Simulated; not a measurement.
YbI2: quadrupole couplings from first principles

```
Yb I
1.0
     4.50083    0.00000    0.00000
    -2.25041    3.89783    0.00000
     0.00000    0.00000    7.87211
Yb I
1 2
Cartesian
  0.0000 0.0000 0.0000
  0.0000 2.5986 1.7848
  2.2504 1.2993 6.0873
```

Atom numbers follow the list: Yb1, I2, I3.

The conventional cell has a = 4.501 Å, b = 4.501 Å, c = 7.872 Å, α = 90.00°, β = 90.00°, γ = 120.00°. Yb (atom 1) is surrounded by 6 I at 3.15 Å. I (atom 2) is surrounded by 3 Yb at 3.15 Å.

The cell was built from the CdI2 type and relaxed in the same program, and has space group P-3m1; it needn't be a known or the stable phase.

Where the f shell is localised, expect the real compound to differ from this run without U.

Methods: DFT, PBE, all-electron PAW with datasets made for the crystal, scalar-relativistic; DFT, PBE, PAW with the program's default frozen-core files, scalar-relativistic.

For the crystal-made all-electron datasets (AE datasets): a Γ-centred 9×9×5 k mesh, Fermi–Dirac smearing of 0.05 eV, cutoff 280 eV (chosen by the program for this cell), no spin polarisation. PAW takes a cutoff of 420 eV at this cell. The runs share mesh, smearing and spin set-up.

Spin–orbit coupling is left out, which moves gradients at and beside heavy atoms by some per cent and at worst by a factor of two.

Vzz is the principal value of largest size of the traceless field-gradient tensor, in 10²¹ V/m², and η = (Vxx − Vyy)/Vzz with |Vzz| ≥ |Vyy| ≥ |Vxx|.

```csv
site,site symmetry,"Vzz (η), AE datasets","Vzz (η), PAW"
Yb1,-3m.,0.88 (η = 0.00),0.86 (η = 0.00)
I2,3m.,-1.87 (η = 0.00),-1.89 (η = 0.00)
```

(1) Taking Q(I-127) = -0.696 b, what quadrupole coupling constant follows at I2 from AE datasets?

Answers

(1) Cq = eQVzz/h = 24.180 MHz × -0.696 × (-1.87) = 31.5 MHz.

Timing: of two timed runs behind this (inputs of 3 atoms), the shorter needed 36 s of wall time and the longer 51 s, on one thread (processor not recorded). Launch command: `dft run input.yaml --threads 1 --pin off --max-ram 3072MiB --backend cpu --events-out ev --progress --plain --runs-dir out`. The program was a development build.
